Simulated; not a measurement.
# ZnWO4, relaxed, part 2 of 2

Aim: in ZnWO4, a strained cell with displaced atoms, relax the atoms in a fixed cell, then read levels, charges and fields where it ends.

DFT, PBE, with U_eff = 1.55 eV on W d, collinear spin, plane waves, PAW. Relaxing the atoms in a fixed cell. The steps go on from the part before.

### 5 Atomic charges

By element, from the tables in the log (a charge is positive for electrons lost): Löwdin charges also hold the electrons that the projection spills.

```csv
element,atoms,Löwdin charge (e)
Zn,2,+1.51
W,2,+1.86
O,8,-0.79 to -0.74
```

Löwdin charges rest on a small set of atomic orbitals that misses 0.6 % of the electrons, so they need not add up to the cell's charge and can differ from Bader's even in sign.

Occupation eigenvalues of the Hubbard shells:

```csv
atom,shell,spin,eigenvalues
W3,d,up,0.34 0.36 0.36 0.39 0.39
W3,d,down,0.34 0.36 0.36 0.39 0.39
W4,d,up,0.34 0.36 0.36 0.39 0.39
W4,d,down,0.34 0.36 0.36 0.39 0.39
```

### 6 Fields in real space

Maps in the plane spanned by b and c at height 0.745 along a (axes of the input's cell), one cell: b runs left to right (17 points from zero), c bottom to top (15 points), 86° apart. Inside the augmentation spheres the fields are the smooth ones.

Valence density. Ten steps from '0' (0.06 e/Å³) to '9' (7.26 e/Å³), finer at the low end (step k begins (100^(k/10) - 1)/99 of the way up):
```
42001344310013565
21001222111112333
22111111123333322
34432211356654322
57764212479974323
69985211479985223
69985201368974213
46764100145653102
24442100012321000
12222221001111000
21123444311112332
42124687521123565
63125899741125798
63124799741125899
63113688631024788
```

ELF. Ten even steps from '0' (0.02) to '9' (0.84):
```
72002688610013799
20000122000101245
01210000036631100
47861000389983101
99996101797796104
98698201895398206
98698300799898206
89997200389985103
47862000024531000
02211132000000000
10013788510001565
72016999940015999
95028956971028989
97028956981038847
96016999960027989
```

Atoms within 0.2 Å of the plane, in fractions of b and c: O at (0.38, 0.10), O at (0.62, 0.60), O at (0.90, 0.07), O at (0.10, 0.57).

Scans along the contacts give these minima of the density:

```csv
contact,length (Å),minimum at (fraction),density (e/Å³),ELF
W3–O5,1.794,deep in a PAW sphere,–,–
Zn2–O12,2.005,deep in a PAW sphere,–,–
```

### 7 Results

This closing draws on all 2 parts.

```
                            quantity              value
                               moves                  5
                       energy gained     694.5 meV/atom
                        largest move       0.28 Å (O12)
space group (0.01 Å), before / after           P1 / P-1
     pressure left in the fixed cell            6.2 GPa
                          gap (mesh)  3.07 eV, indirect
                    least direct gap            3.25 eV
                             moments               none
```

In words: In the fixed cell the largest move of an atom is 0.28 Å; the energy fell by 694.5 meV per atom. The fixed cell still holds a mean pressure of 6.2 GPa, so it would expand if let free. Within 0.01 Å the space group went from P1 to P-1. It is gapped: 3.07 eV, with the least direct gap at 3.25 eV; within 0.7 eV of the edges the states project mainly on O p (88 %) below and W d (64 %) and O p (23 %) above. Spin-orbit coupling is left out, and with elements this heavy it can move the gap by tenths of an eV. The state carries no moments.

Limits of this run: the SCF threshold is loose for a stress.

Time and hardware: the run behind this (12 atoms in its input) took 2.1 min on 2 threads of Intel Xeon Platinum 8488C (Sapphire Rapids), with a peak memory of 0.74 GiB. The command was `dft run input.yaml --threads 2 --pin off --max-ram 4096MiB --backend cpu --events-out ev --progress --plain --runs-dir out`. The host was shared, so the time is rough. The program was a development build.
